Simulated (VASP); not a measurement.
# LiCl: GW band gap, scheme by scheme

LiCl, Fm-3m (no. 225), 2 atoms in the cell. PBE, GW; PAW potentials Cl_GW, Li_GW (PBE set).

| GW scheme | Iterations | Frequency points | Quasiparticle gap on the mesh (eV) | Gap of the starting point on the mesh (eV) | Quasiparticle gap at the zone centre (eV) | Starting gap at the zone centre (eV) | Correction of the gap between the band edges on the mesh (eV) |
|---|---|---|---|---|---|---|---|
| G0W0 low-scaling | 1 | 12 | 8.88 | 6.32 | 8.88 | 6.32 | 2.57 |
| G0W0 | 1 | 96 | 8.96 | 6.32 | 8.96 | 6.32 | 2.65 |
| evGW | 4 | 96 | 10.11 | 6.32 | 10.11 | 6.32 | 3.79 |
| QSGW | 5 | 96 | 10.36 | 6.32 | 10.36 | 6.32 | 4.04 |

Limits: the gaps are those between levels on the mesh, so a band edge that lies off it isn't seen; rows 3, 4: the gap still moves in the last iteration.

## Input of the first row

INCAR.step1:
```
PREC = Accurate
ENCUT = 300
ISMEAR = 0
SIGMA = 0.05
LASPH = True
LREAL = False
GGA = PE
ALGO = Normal
EDIFF = 1E-8
NELM = 150
LWAVE = True
LCHARG = False
KPAR = 4
```

INCAR.step2, as INCAR.step1 but for:
```
- ALGO = Normal
- NELM = 150
+ ALGO = Exact
+ NELM = 1
+ ISTART = 1
+ NBANDS = 220
+ LOPTICS = True
```

INCAR.step3:
```
PREC = Accurate
ENCUT = 300
ISMEAR = 0
SIGMA = 0.05
LASPH = True
LREAL = False
GGA = PE
ALGO = G0W0R
NBANDS = 220
NBANDSGW = 8
ENCUTGW = 200
NOMEGA = 12
PRECFOCK = Fast
ISTART = 1
LWAVE = False
LCHARG = False
MAXMEM = 1800
LFOCKSTD = True
```

KPOINTS:
```
k-points
0
Gamma
  4 4 4
```

POSCAR:
```
LiCl
1.0
    0.0000000000      2.5647700000      2.5647700000
    2.5647700000      0.0000000000      2.5647700000
    2.5647700000      2.5647700000      0.0000000000
Cl Li
1 1
Direct
    0.5000000000      0.5000000000      0.5000000000
    0.0000000000      0.0000000000      0.0000000000
```

Commands (each step's output is kept before the next begins):
```
cat potpaw_PBE.64/Cl_GW/POTCAR potpaw_PBE.64/Li_GW/POTCAR > POTCAR
cp INCAR.step1 INCAR
mpirun -np 4 vasp_std > vasp.out
cp INCAR.step2 INCAR
mpirun -np 4 vasp_std > vasp.out
cp INCAR.step3 INCAR
mpirun -np 4 vasp_std > vasp.out
```

Changes of the last row against the first:
```
(step 3)
- ALGO = G0W0R
- NBANDSGW = 8
- NOMEGA = 12
- MAXMEM = 1800
- LFOCKSTD = True
+ ALGO = QPGW
+ NBANDSGW = 14
+ NOMEGA = 96
+ NELMGW = 5
+ OMEGAMAX = 20
+ LOPTICS = True
+ LPEAD = True
+ KPAR = 4
```

VASP 6.6.1 took 123 s on 4 cores (Intel Xeon Platinum 8488C (Sapphire Rapids)), a shared host.
